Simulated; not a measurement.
The calculation used DFT PBE, scalar-relativistic, plane waves, PAW. All cells share a 420 eV cutoff and Γ-centred k meshes spaced at most about 0.3 Å⁻¹ (about 0.25 or finer for metals, 2π included). No spin polarisation.

All energies are static (0 K, no zero-point motion).

Two forms of LiPb₂ were relaxed alike.

A.

```xyz
3
Lattice="-1.8136 2.7561 4.1711 1.8136 -2.7561 4.1711 1.8136 2.7561 -4.1711" Properties=species:S:1:pos:R:3 pbc="T T T"
Li    0.0000    0.0000    0.0000
Pb    1.8136    0.0000    2.5846
Pb    0.0000    2.7561    1.5865
```

B.

```xyz
3
Lattice="3.5558 0.0000 0.0000 -1.7779 3.0794 0.0000 0.0000 0.0000 7.4832" Properties=species:S:1:pos:R:3 pbc="T T T"
Li    0.0000    0.0000    0.0000
Pb    1.7779    1.0265    5.1119
Pb    0.0000    2.0530    2.3713
```

Task: Which is lower in energy, and by how much?

Result: A is lower, by 29 meV/atom. A has space group Immm (No. 71), 27.8 Å³/atom and no gap on its mesh; B has the cadmium iodide type, space group P-3m1 (No. 164), 27.3 Å³/atom and no gap. Counting all near atoms (those within 1.25 times the shortest distance at each site; a plus sign parts nearer from farther groups), A has Li 8+2, Pb 11 and B has Li 6+6, Pb 12. Both come from invented guesses. Checks on B: no imaginary mode on a 2×2×1 q mesh.

The k mesh leaves some 4 meV/atom of noise in the energy of each metallic cell. Spin–orbit coupling, which can matter for Pb, is left out. Cells relaxed within their symmetry can be saddle points.
